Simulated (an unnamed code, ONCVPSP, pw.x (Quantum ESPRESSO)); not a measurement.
**What a changed setting does to a pw.x run (bcc Mg)**

Potential: optimised norm-conserving Vanderbilt (ONCV), ONCVPSP 4.0.1, PBE; core [Ne], reference 3s1 3p1; waves: 3s: rc 2.40 bohr, ncon 4, nbas 8, qcut 4.4 1/bohr, 2 projectors, debl 1 Ha; 3p: rc 2.20 bohr, ncon 4, nbas 8, qcut 3.8 1/bohr, 2 projectors, debl 1.3 Ha; d scattering state at 0.03 Ha: rc 1.85 bohr, ncon 5, nbas 9, qcut 5.1 1/bohr, 2 projectors, debl 3.5 Ha; local part: polynomial inside 1.30 bohr (lpopt 5, dvloc0 0 Ha); core correction: Teter function fitted to the true core (icmod 2), fcfact 0.4.

The reference run (k-mesh 13³, cutoffs 50/200 Ry, Fermi–Dirac 0.01 Ry, mixing_beta 0.4, conv_thr 1e-9, no spin) gives -0.22 GPa at 22.870 Å³/atom, where all-electron LAPW gives 0.19 GPa. This run, with its own iteration cap, changes electron_maxstep to 4, a wrong or extreme entry chosen on purpose.

```
&control
  calculation='scf', prefix='x', pseudo_dir='./', outdir='./tmp', tstress=.true., disk_io='none'
/
&system
  ibrav=0, nat=1, ntyp=1, ecutwfc=50, ecutrho=200, nbnd=8,
  occupations='smearing', smearing='fd', degauss=0.01
/
&electrons
  conv_thr=1e-09, mixing_beta=0.4, electron_maxstep=4
/
ATOMIC_SPECIES
Mg 1.0 Mg.UPF
CELL_PARAMETERS angstrom
  -1.78814222 1.78814222 1.78814222
  1.78814222 -1.78814222 1.78814222
  1.78814222 1.78814222 -1.78814222
ATOMIC_POSITIONS crystal
Mg 0.0000 0.0000 0.0000
K_POINTS automatic
13 13 13 0 0 0
```

```bash
pw.x < Mg.scf.in > Mg.scf.out
```

How does the run end?

It does not reach self-consistency within its iteration cap.

```
Message from routine setup:
     using ibrav=0 with symmetry is DISCOURAGED, use correct ibrav instead
     lattice parameter (alat)  =       5.8528  a.u.
     unit-cell volume          =     154.3344 (a.u.)^3
     number of electrons       =         2.00
     number of Kohn-Sham states=            8
     kinetic-energy cutoff     =      50.0000  Ry
     charge density cutoff     =     200.0000  Ry
     scf convergence threshold =      1.0E-09
     Exchange-correlation= PBE
     number of k points=    84  Fermi-Dirac smearing, width (Ry)=  0.0100
     iteration #  1     ecut=    50.00 Ry     beta= 0.40
     total energy              =      -2.45742965 Ry
     estimated scf accuracy    <       0.00167537 Ry
     iteration #  2     ecut=    50.00 Ry     beta= 0.40
     total energy              =      -2.45721240 Ry
     estimated scf accuracy    <       0.00057250 Ry
     iteration #  3     ecut=    50.00 Ry     beta= 0.40
     total energy              =      -2.45722039 Ry
     estimated scf accuracy    <       0.00000012 Ry
     iteration #  4     ecut=    50.00 Ry     beta= 0.40
     total energy              =      -2.45722068 Ry
     estimated scf accuracy    <          1.9E-09 Ry
     convergence NOT achieved after   4 iterations: stopping
     Message from routine punch:
     Nothing written, as per user request (disk_io='none')
```

The run took about 13 s on one core of a shared host (Intel(R) Xeon(R) Processor @ 2.60GHz, 24 threads, 31 GiB, load 16).

Quantum ESPRESSO was version 7.5.
